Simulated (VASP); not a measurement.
A run of VASP 6.6.1 is set up as follows.

The input POSCAR:

```
Os
1.0
    1.5211188047     -4.8253013443      0.0000000000
    1.5211188047      4.8253013443      0.0000000000
    0.0000000000      0.0000000000      4.0256799787
Os
4
Direct
    0.0980000000      0.9020000000      0.9100000000
    0.5980000000      0.4020000000      0.5900000000
    0.9020000000      0.0980000000      0.0900000000
    0.4020000000      0.5980000000      0.4100000000
```

The input INCAR.step1:

```
SYSTEM = Os
  PREC = Accurate
  ENCUT = 520
  ISMEAR = 0
  SIGMA = 0.1
  LREAL = .FALSE.
  LASPH = .TRUE.
  NELM = 100
  NBANDS = 24
  GGA = PE
  ALGO = Normal
  EDIFF = 1E-4
  LWAVE = .TRUE.
  LCHARG = .FALSE.
```

Contents of INCAR.step2:

```
SYSTEM = Os
  PREC = Accurate
  ENCUT = 520
  EDIFF = 1E-6
  ISMEAR = 0
  SIGMA = 0.1
  LREAL = .FALSE.
  LASPH = .TRUE.
  NELM = 100
  ALGO = Normal
  ISIF = 2
  LWAVE = .FALSE.
  LCHARG = .FALSE.
  METAGGA = R2SCAN
  LMIXTAU = .TRUE.
  NBANDS = 24
  ISTART = 1
```

KPOINTS

```
regular mesh
0
G
  6 6 4
  0 0 0
```

Potentials or basis: VASP PAW PBE potentials, release 64 (Os).

The run is started by

```sh
$ cat potpaw_PBE.64/Os/POTCAR > POTCAR
$ cp INCAR.step1 INCAR
$ mpirun -np 1 vasp_std > vasp.out
$ cp INCAR.step2 INCAR
$ mpirun -np 1 vasp_std > vasp.out
```

Question: Predict the band gap on the k mesh.

Answer: None (metal or under the smearing width).

Question: Estimate the largest force.

Answer: 21.955 eV/Å.

Question: Estimate the pressure.

Answer: 187.8 GPa.

Stress tensor (GPa, compression positive):
```
237.04   0.00   0.00
  0.00 141.64   0.00
  0.00   0.00 184.87
```

Caveat: the k mesh is coarse (spacing up to 0.39 Å⁻¹), so the values aren't converged; the pressure on the cell as given is tens of GPa; the PAW data sets were made with another functional, which shifts forces and pressure a little. The run has no spin-orbit coupling, so splittings on Os are missing.

The r2SCAN single point behind this (4 atoms in its input) needed 4.1 min of wall time on one MPI rank of Intel Xeon Platinum 8259CL (Skylake/Cascade Lake). The host was shared with other jobs, which can slow a run.
